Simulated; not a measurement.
## Relaxing ZrOs3

Theory: DFT PBE, scalar-relativistic, plane waves, PAW. Cutoff 420 eV, Γ-centred k mesh, Gaussian smearing, no spin polarisation in the final step.

The start puts ZrOs3 on the Li3N structure type (P6/mmm, No. 191), with Zr in place of N, Os in place of Li, at a guessed volume.

```yaml
crystal:
  lattice:
    - [4.00701, 0.00000, 0.00000]
    - [-2.00351, 3.47018, 0.00000]
    - [0.00000, 0.00000, 4.22899]
  atoms:
    - { symbol: Zr, position: [0.00000, 0.00000, 0.00000] }
    - { symbol: Os, position: [0.00000, 0.00000, 0.50000] }
    - { symbol: Os, position: [0.33333, 0.66667, 0.00000] }
    - { symbol: Os, position: [0.66667, 0.33333, 0.00000] }
```

Cell and atoms relax at zero pressure; the relaxation can't lower the symmetry of the start. After a coarse first stage the cell is made exact in the group found at 0.06 Å.

Formation energies are uncorrected and refer to the elements' standard structures at the same level.

(1) Describe the relaxed structure.

(2) What are its volume, energy, density and gap?

## Answers

(1) It keeps P6/mmm (No. 191). The result has the Li3N structure. Conventional cell: a = 4.621 Å, c = 4.885 Å. Zr is coordinated by 2 Os at 2.44 Å and 6 Os at 2.67 Å; around Os on Wyckoff site b (1 atom of the primitive cell) lie 2 Zr at 2.44 Å; Os on Wyckoff site c (2 atoms of the primitive cell) has 3 Zr at 2.67 Å and 3 Os at 2.67 Å.

```
Zr Os
1.0
     4.62058    0.00000    0.00000
    -2.31029    4.00154    0.00000
     0.00000    0.00000    4.88542
Zr Os
1 3
Direct
  0.00000 0.00000 0.00000
  0.00000 0.00000 0.50000
  0.33333 0.66667 0.00000
  0.66667 0.33333 0.00000
```

(2) The volume per atom is 22.58 Å³. The density is 12.17 g/cm³. The energy over the elements is 2.34 eV/atom and the gap on the 12×12×10 mesh is 0 eV (a metal).

The final run used a 12×12×10 mesh on its 4-atom cell and 0.10 eV smearing. For metals, differences of a few meV/atom aren't resolved. Spin–orbit coupling is left out. Symmetry constrained the relaxation, so the result can be a saddle point. The steps took about 2.1 core-minutes in all.